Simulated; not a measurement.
**⁹⁷Mo nuclear quadrupole resonance in Mo₂C at a changed volume**

Cell: an entry of the Crystallography Open Database (COD), relaxed with PBE at fixed cell and then changed (volume scaled by 0.96, ions relaxed).

```cif
data_Mo2C
_symmetry_space_group_name_H-M 'Pbcn'
_symmetry_Int_Tables_number 60
_cell_length_a 4.6710
_cell_length_b 5.9436
_cell_length_c 5.1396
_cell_angle_alpha 90.000
_cell_angle_beta 90.000
_cell_angle_gamma 90.000
loop_
_atom_site_label
_atom_site_type_symbol
_atom_site_symmetry_multiplicity
_atom_site_Wyckoff_symbol
_atom_site_fract_x
_atom_site_fract_y
_atom_site_fract_z
Mo Mo 8 d 0.2435 0.1218 0.0791
C C 4 c 0.0000 0.3778 0.2500
```

One atom of each set is listed.

All values are calculated (DFT, PBE, plane waves and PAW, scalar-relativistic, 420 eV cutoff, Γ-centred 9×7×9 k-points, Fermi–Dirac smearing 0.05 eV), not measured.

⁹⁷Mo: I = 5/2, Q = 255.0 mb (year-2017 value). Static lattice, zero field.

**Question.** The simulated lines lie at 7.75, 11.3 MHz. What are |C_Q|, η and |V_zz| at Mo?

**Answer.** For I = 5/2 and η = 0 the lines are 3|C_Q|/20 and twice that; η pulls their ratio below 2. Here |C_Q| = 39.6 MHz, η = 0.57 and |V_zz| = 6.42 × 10²¹ V/m². The calculation gives V_zz negative; the lines don't show the sign. The site has 3 C at 2.07–2.09 Å.

With no gap above 0.1 eV, as in a metal, the gradients can converge slowly in k. Without spin–orbit coupling (the program notes it for Mo) the gradients can shift by some per cent, and by up to a factor of two, as the program warns. At this changed cell the PBE pressure is 17 GPa.

The relaxation (3 steps) took 21 s of wall time (80 s of CPU time) and 1.3 GiB at its peak, on 4 threads of Intel Xeon 6975P-C (Granite Rapids) (x86_64; 16 cores open to the job, memory cap 8.0 GiB, no GPU), a shared host with a load of 0.1 a core.
